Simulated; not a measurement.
The calculation used an electronic-structure code, DFT PBE, scalar-relativistic, plane waves, PAW. All cells share a 420 eV cutoff and Γ-centred k meshes spaced at most about 0.3 Å⁻¹ (about 0.25 or finer for metals, 2π included). No spin polarisation.

Each guess is relaxed in cell and atoms at zero pressure, on a coarse mesh first where it starts far from rest and then on a converged one. The steps can't lower the symmetry of the start, but it can rise. Energies are static (0 K, no zero-point motion).

Two unrelaxed guesses for BiP2:

A.

```xyz
6
Lattice="6.9033 0.0000 0.0000 0.0000 6.9033 0.0000 0.0000 0.0000 2.5313" Properties=species:S:1:pos:R:3 pbc="T T T"
Bi    0.0000    0.0000    0.0000
Bi    3.4517    3.4517    0.0000
P     1.2205    2.2311    0.0000
P     2.2311    5.6828    0.0000
P     5.6828    4.6722    0.0000
P     4.6722    1.2205    0.0000
```

B.

```xyz
3
Lattice="1.9306 1.1146 4.9512 -1.9306 1.1146 4.9512 0.0000 -2.2293 4.9512" Properties=species:S:1:pos:R:3 pbc="T T T"
Bi    0.0000    0.0000    0.0000
P     0.0000    0.0000    6.1800
P     0.0000    0.0000    8.6736
```

Question: Do they relax into the same structure? If not, which is lower?

Answer: No. B ends lower, by 108 meV/atom. A: P4/mbm at 20.1 Å³/atom → P4/mbm at 25.4 Å³/atom; B: R-3m at 21.3 Å³/atom → R-3m at 27.4 Å³/atom. Counting P atoms around Bi (those within 1.25 times the shortest such distance or 1.15 times the sum of covalent radii), the end of A has Bi 4 and the end of B has Bi 6. The end of A and the end of B both hold P–P pairs. End of A. Conventional cell: a = 7.062 Å, c = 3.051 Å. Bi is surrounded by 4 P at 2.88 Å and 2 Bi at 3.05 Å; P has 1 P at 2.14 Å and 2 Bi at 2.88 Å. End of B. Conventional cell: a = 4.463 Å, c = 14.317 Å. Around Bi lie 6 P at 2.90 Å; P is surrounded by 1 P at 2.10 Å and 3 Bi at 2.90 Å.

Ends held by symmetry can be saddle points. Even the lowest of the cells shown lies +0.22 eV/atom against the elements. Spin–orbit coupling, which can matter for Bi, is left out. In R-3m an odd number of electrons in the primitive cell allows no gap without spin; a larger cell or a magnetic state could open one. Some candidate types were left out of the draw beforehand, so a known form may be missing.
